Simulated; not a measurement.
## SiSb, a cell with some sites substituted

```
Sb Si
1.0
     0.04848    3.92578    0.02284
     3.88702    0.04848    0.04332
     1.93375    1.96920   -3.06284
Sb Si
1 1
Direct
  0.47063 0.40095 0.14136
  0.13687 0.13288 0.81765
```

The numbers come from plane-wave PAW DFT: BLYP, no spin polarisation, 420 eV, 5×5×6 (shifted by 0.5, 0.5, 0.5 steps) k points, methfessel-paxton occupations (width 0.1062 eV). Nothing was relaxed.

**Formation energy.** 1.38 eV an atom against the elements' usual phases (free molecules for gases, crystals otherwise, with no correction for O₂ or N₂), so at this geometry it isn't bound against them. Relaxing would lower it.
**At the Fermi level.** It is a metal, with about 1.1 states/eV a cell as the mean within 0.25 eV of the Fermi level, mostly Si p (42 %), Sb p (31 %) and Si s (15 %).
**Forces.** The largest is on Sb1 (and as large on other atoms): 8.84 eV/Å, components (-0.32, -0.12, 8.83). It makes 175° with the line to a nearest neighbour, Si2 at 2.11 Å, pointing away from it.
**Stress.** The pressure is 23.7 GPa (compression positive), so with the atoms held at these fractions the cell would first expand; the forces are large, so a full relaxation may end otherwise. The principal stresses 4.2, 5.5, 61.3 GPa differ, so its shape would change too.

Origin: a cell with some sites substituted, so it need not be a known compound. Caveats: the k mesh is coarse if the cell is a metal; atoms or cell far from equilibrium; forces of this functional can be a tenth off on these datasets.

Time and hardware: the run behind this (2 atoms in its input) took 26 s of wall time on 2 threads (processor not recorded). The program was a development build.
